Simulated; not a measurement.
Structures of Sb$_{2}$C: which is lowest?

Plane-wave DFT with scalar-relativistic PAW potentials, cutoff 420 eV, Γ-centred meshes chosen by cell and gap, Gaussian smearing with energies taken to zero width. Every cell was relaxed (cell and atoms) in a run of its own, within the symmetry of its start. Functional: PBE.

Relaxed structures (starts from databases or built by putting these elements on another compound's sites):
A. I4/mmm, 3 atoms in the computed cell, a = 3.225 Å, c = 11.730 Å; sites (symmetry × multiplicity) Sb 4mm × 4, C 4/mmm × 2; start: built
B. P-3m1, 3 atoms in the computed cell, a = 3.311 Å, c = 6.403 Å; sites (symmetry × multiplicity) Sb 3m. × 2, C -3m. × 1; start: built
C. C2/m, 3 atoms in the computed cell, a = 5.737 Å, b = 3.312 Å, c = 6.620 Å, β = 106.3°; sites (symmetry × multiplicity) Sb m × 4, C 2/m × 2; start: built

Problem. Rank them by energy. Could pressure change the order?

Solution.
| structure | group | E − E(lowest) (meV/atom) | V (Å³/atom) | gap on mesh (eV) |
| --- | --- | --- | --- | --- |
| C | C2/m | 0.0 | 20.12 | 0.00 |
| B | P-3m1 | 3.6 | 20.27 | 0.00 |
| A | I4/mmm | 410 | 20.34 | 0.00 |

C and B are level within the 5 meV/atom that separate runs leave open. The two lowest differ in volume by under 3 %, too little for a first-order estimate of what pressure does to that pair (other pairs aren't weighed here). Other structures may lie lower than all of these, and vibrations aren't counted.

Spin-orbit coupling is left out, which matters for the bands of heavy elements.

Cost: 3 timed runs behind this (PBE cell relaxation; inputs of 3 atoms) needed 66 s to 3 min of wall time each, on one thread of Intel Xeon 6975P-C (Granite Rapids). Launch command: `dft run input.yaml --threads 1 --pin off --max-ram 2560MiB --backend cpu --events-out ev --progress --plain --runs-dir out`. The hosts were shared with other jobs. The program was a development build.
